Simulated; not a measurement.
Level of theory: DFT PBE, scalar-relativistic, plane waves, PAW. Settings: cutoff 420 eV, Γ-centred meshes spaced at most about 0.3 Å⁻¹, and about 0.25 Å⁻¹ or finer for metals (2π included), Gaussian smearing. Spin is collinear.

Temperature and zero-point effects are left out.

Two relaxed structures of Yb2Ti:

A. (parallel moments up to 0.5 μB)

```cif
data_structure
_symmetry_space_group_name_H-M 'I4/mcm'
_symmetry_Int_Tables_number 140
_cell_length_a 7.9240
_cell_length_b 7.9240
_cell_length_c 5.4813
_cell_angle_alpha 90.000
_cell_angle_beta 90.000
_cell_angle_gamma 90.000
_cell_volume 344.17
loop_
_atom_site_label
_atom_site_type_symbol
_atom_site_symmetry_multiplicity
_atom_site_Wyckoff_symbol
_atom_site_fract_x
_atom_site_fract_y
_atom_site_fract_z
_atom_site_occupancy
Yb1 Yb 8 h 0.83947 0.66053 0.00000 1
Ti1 Ti 4 a 0.00000 0.00000 0.25000 1
```

B. (parallel moments up to 0.2 μB)

```cif
data_structure
_symmetry_space_group_name_H-M 'P4/mmm'
_symmetry_Int_Tables_number 123
_cell_length_a 5.2868
_cell_length_b 5.2868
_cell_length_c 3.3118
_cell_angle_alpha 90.000
_cell_angle_beta 90.000
_cell_angle_gamma 90.000
_cell_volume 92.56
loop_
_atom_site_label
_atom_site_type_symbol
_atom_site_symmetry_multiplicity
_atom_site_Wyckoff_symbol
_atom_site_fract_x
_atom_site_fract_y
_atom_site_fract_z
_atom_site_occupancy
Yb1 Yb 2 e 0.00000 0.50000 0.50000 1
Ti1 Ti 1 a 0.00000 0.00000 0.00000 1
```

**Question.** Which form is favoured at zero pressure, and by what margin per atom?

**Answer.** A is lower, by 237 meV/atom. A has space group I4/mcm (No. 140), 28.7 Å³/atom and no gap on its mesh; B has space group P4/mmm (No. 123), 30.9 Å³/atom and no gap. Counting all near atoms (those within 1.25 times the shortest distance at each site; a plus sign parts nearer from farther groups), A has Yb 11, Ti 2+8 and B has Yb 6+4, Ti 10. The denser one is the lower, and pressure would at first widen the difference. Even the lower one lies +0.32 eV/atom against the reference forms of the elements (uncorrected), so neither is stable at this level. In A, Yb is surrounded by 4 Ti at 3.28 Å, 7 Yb at 3.40–3.74 Å and 4 Yb at 4.21 Å; around Ti lie 2 Ti at 2.74 Å and 8 Yb at 3.28 Å. In B, Yb is surrounded by 4 Ti at 3.12 Å, 2 Yb at 3.31 Å and 4 Yb at 3.74 Å; around Ti lie 8 Yb at 3.12 Å and 2 Ti at 3.31 Å. Both come from invented guesses. The lowest form computed isn't among them: it has Yb and Ti ordered on fcc sites, space group P-3m1 (No. 164), 26.2 Å³/atom and lies 11 meV/atom below the best shown.

The 4f shell of Yb is treated without a Hubbard U. Another magnetic order may lie lower. Cells relaxed within their symmetry can be saddle points. Some structure types and database cells were kept out of the candidates from the start, so a known form may be missing.
